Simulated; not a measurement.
# Sr₃AsO₄: from a trial structure to a relaxed crystal

The calculation used an electronic-structure code, DFT PBE, scalar-relativistic, plane waves, PAW. Cutoff 420 eV, Γ-centred k mesh, Gaussian smearing, no spin polarisation in the final step.

The start puts Sr₃AsO₄ on the sites of a reported Tl3VS4 cell (I-43m, No. 217), with As in place of V, Sr in place of Tl, O in place of S, at a guessed volume.

```
Sr As O
1.0
    -3.51981    3.51981    3.51981
     3.51981   -3.51981    3.51981
     3.51981    3.51981   -3.51981
Sr As O
3 1 4
Direct
  0.00000 0.50000 0.50000
  0.50000 0.00000 0.50000
  0.50000 0.50000 0.00000
  0.00000 0.00000 0.00000
  0.33400 0.33400 0.33400
  0.66600 0.00000 0.00000
  0.00000 0.00000 0.66600
  0.00000 0.66600 0.00000
```

Cell and atoms relax at zero pressure; the relaxation can't lower the symmetry of the start. After a coarse first stage the cell is made exact in the group found at 0.06 Å.

The zero of energy is the elements' standard structures at the same level (O₂ as a molecule); no fitted shifts are applied.

Task: Which crystal results?

Result: It keeps I-43m (No. 217), but not the shape of the type it started on. Conventional cell: a = 6.239 Å. Sr has 4 O at 2.61 Å, 4 O at 2.83 Å, 2 As at 3.12 Å and 4 Sr at 3.12 Å; around As lie 4 O at 2.36 Å; O has 1 As at 2.36 Å and 3 Sr at 2.61 Å (next Sr at 2.83 Å).

Space group I-43m (No. 217). a = 6.239 Å, b = 6.239 Å, c = 6.239 Å, α = 90.00°, β = 90.00°, γ = 90.00°
| atom | site | symmetry | x | y | z |
| --- | --- | --- | --- | --- | --- |
| Sr | 6b | -42.m | 0.5000 | 0.0000 | 0.0000 |
| As | 2a | -43m | 0.0000 | 0.0000 | 0.0000 |
| O | 8c | .3m | 0.2182 | 0.2182 | 0.2182 |

Task: What are its volume, energy, density and gap?

Result: The volume per atom is 15.18 Å³. The density is 5.49 g/cm³, the energy over the elements is -1.71 eV/atom and the gap on the 8×8×8 mesh is 0 eV (a metal).

The final run used a 8×8×8 mesh on its 8-atom cell and 0.10 eV smearing. The k mesh leaves about 4 meV/atom of noise in metals. Symmetry constrained the relaxation, so the result can be a saddle point.

Cost: 3 runs of about 2.5 core-minutes in all, on Arm Neoverse V1 (shared hosts).